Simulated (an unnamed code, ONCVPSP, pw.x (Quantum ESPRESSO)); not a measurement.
# From atom to crystal: ONCV potential for rhenium (Re)

ONCVPSP 4.0.1.1 (patched build) input, shortened (lines: element, Z, core and valence counts, functional; n l f; lmax; l rc ep ncon nbas qcut; lloc lpopt rc5 dvloc0; l nproj debl; icmod fcfact rcfact), PBEsol, scalar-relativistic:

```
  Re 75.00   10    4  -116133      upf
    1    0    2.00
    2    0    2.00
    2    1    6.00
    3    0    2.00
    3    1    6.00
    3    2   10.00
    4    0    2.00
    4    1    6.00
    4    2   10.00
    4    3   14.00
    5    0    2.00
    5    1    6.00
    5    2    5.00
    6    0    2.00
    2
    0    1.80    0.00    4    8    7.90
    1    1.55    0.00    4    8   10.40
    2    2.15    0.00    4    8    7.00
    4    5    1.20    2.00
    0    2    2.80
    1    1    0.60
    2    2    1.00
    3    2.75    1.40
```

Atomic tests: cutoffs needed: 32 Ha and 39 Ha (the cutoffs (Ha) at which the residual kinetic energy of the hardest occupied pseudo-wave falls to 1 and 0.1 mHa per electron); ghost test: no bound ghost flagged; GHOST(+) flagged for s at 176.8 eV; largest excitation error: -18 meV (all-electron minus pseudo) for 5s2 5p6 5d6 6s0, out of 4 test configurations.

Crystal test: fcc Re in pw.x 7.5, no spin, 15³ k-points, Fermi–Dirac smearing 0.01 Ry, cutoffs 90/360 Ry. The reference is all-electron LAPW (unnamed code) with the same functional, mesh and smearing; V0 and B0 come from Birch–Murnaghan fits to the pressures at five volumes. Errors are pseudo minus all-electron; Δ is the rms difference of the E(V) curves that follow from these fits, minima aligned, over ±6 % about the mean V0. Mesh and smearing are coarse, so the numbers serve the comparison and aren't converged zero-temperature values; the lattice is a test structure that the element need not adopt.

All-electron: a0 = 3.881 Å (V0 = 14.62 Å³/atom), B0 = 386.6 GPa.

Problem. How far does the potential miss the all-electron equation of state?

Solution. mean pressure error (GPa): -5.99; a0 (Å): 3.861; a0 error (%): -0.52; B0 error (%): +1.9; Δ (meV/atom): 19.3. This is a poor potential for the solid.

| V (Å³/atom) | P all-electron (GPa) | P pseudo (GPa) |
| --- | --- | --- |
| 13.879 | 22.52 | 15.54 |
| 14.244 | 10.65 | 4.22 |
| 14.609 | 0.26 | -5.67 |
| 14.974 | -8.81 | -14.30 |
| 15.339 | -16.73 | -21.82 |

Problem. At the middle volume, how do free energy and pressure move when the wave cutoff is lowered (ecutrho kept at four times it)?

Solution.

| cutoff (Ry) | shift of F (meV/atom) | shift of P (GPa) |
| --- | --- | --- |
| 40 | +3142.6 | -83.21 |
| 54 | +666.1 | -33.93 |
| 72 | +41.2 | -3.84 |

The run at the middle volume (120 k-points, 7 iterations) took about 34 s on one core of a shared host (Neoverse-N1, 64 threads, 124 GiB, load 57).
